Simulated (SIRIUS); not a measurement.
Runs of SIRIUS 7.10.0 on AlCl. The structure is cubic, space group Fm-3m (No. 225). Conventional cell: a = 5.697 Å, b = 5.697 Å, c = 5.697 Å, α = 90.00°, β = 90.00°, γ = 90.00°. Al (site symmetry m-3m) is surrounded by 6 Cl at 2.85 Å. Cl (site symmetry m-3m) has 6 Al at 2.85 Å as nearest neighbours. The cell was built by a generator and needn't be a form met in nature.

| task | level | libxc names | energy tol | density tol | mixer | mixing beta | gap on the mesh (eV) | pressure (GPa) |
| --- | --- | --- | --- | --- | --- | --- | --- | --- |
| single point | BLYP | ["XC_GGA_X_B88", "XC_GGA_C_LYP"] | 1e-08 Ha | 1e-06 | anderson | 0.7 | 0.29 | (a) |
| single point | SOGGA | ["XC_GGA_X_SOGGA", "XC_GGA_C_PBE"] | 1e-08 Ha | 1e-06 | anderson | 0.7 | 0.73 | 2.4 |
| single point | PBE | ["XC_GGA_X_PBE", "XC_GGA_C_PBE"] | 1e-08 Ha | 1e-06 | anderson | 0.7 | 0.53 | 5.6 |
| single point | APBE | ["XC_GGA_X_APBE", "XC_GGA_C_APBE"] | 1e-08 Ha | 1e-06 | anderson | 0.7 | (b) | 6.4 |
| single point | AM05 | ["XC_GGA_X_AM05", "XC_GGA_C_AM05"] | 1e-08 Ha | 1e-06 | anderson | 0.7 | 0.63 | 3.9 |
| single point | PW91 | ["XC_GGA_X_PW91", "XC_GGA_C_PW91"] | 1e-08 Ha | 1e-06 | anderson | 0.7 | 0.53 | 5.7 |
| single point | LDA | ["XC_LDA_X", "XC_LDA_C_PW"] | 1e-08 Ha | 1e-06 | anderson | 0.7 | 0.72 | 2.7 |

Alike in all rows: potentials or basis PseudoDojo 0.4.1 PBE standard (scalar relativistic); no spin polarisation; cell as given; k mesh 8 × 8 × 8; cutoff (eV) 807; smearing fermi-dirac 0.05 eV.

Fill in the values left out.

(a) 9.5; (b) 0.47.

Caveats: the potentials were made for another functional, which shifts forces and pressure (some runs).

A k mesh can miss the band edges.

Wall time of the runs with 2 atoms in the input: SOGGA single point, 15 s; AM05 single point, 16 s; PW91 single point, 16 s; APBE single point, 16 s; BLYP single point, 16 s; LDA single point, 16 s; PBE single point, 21 s. They ran on one thread of Arm Neoverse V1 or Arm Neoverse V2. The times give a sense of scale, and aren't a controlled comparison. The hosts were shared with other jobs, which can slow a run.
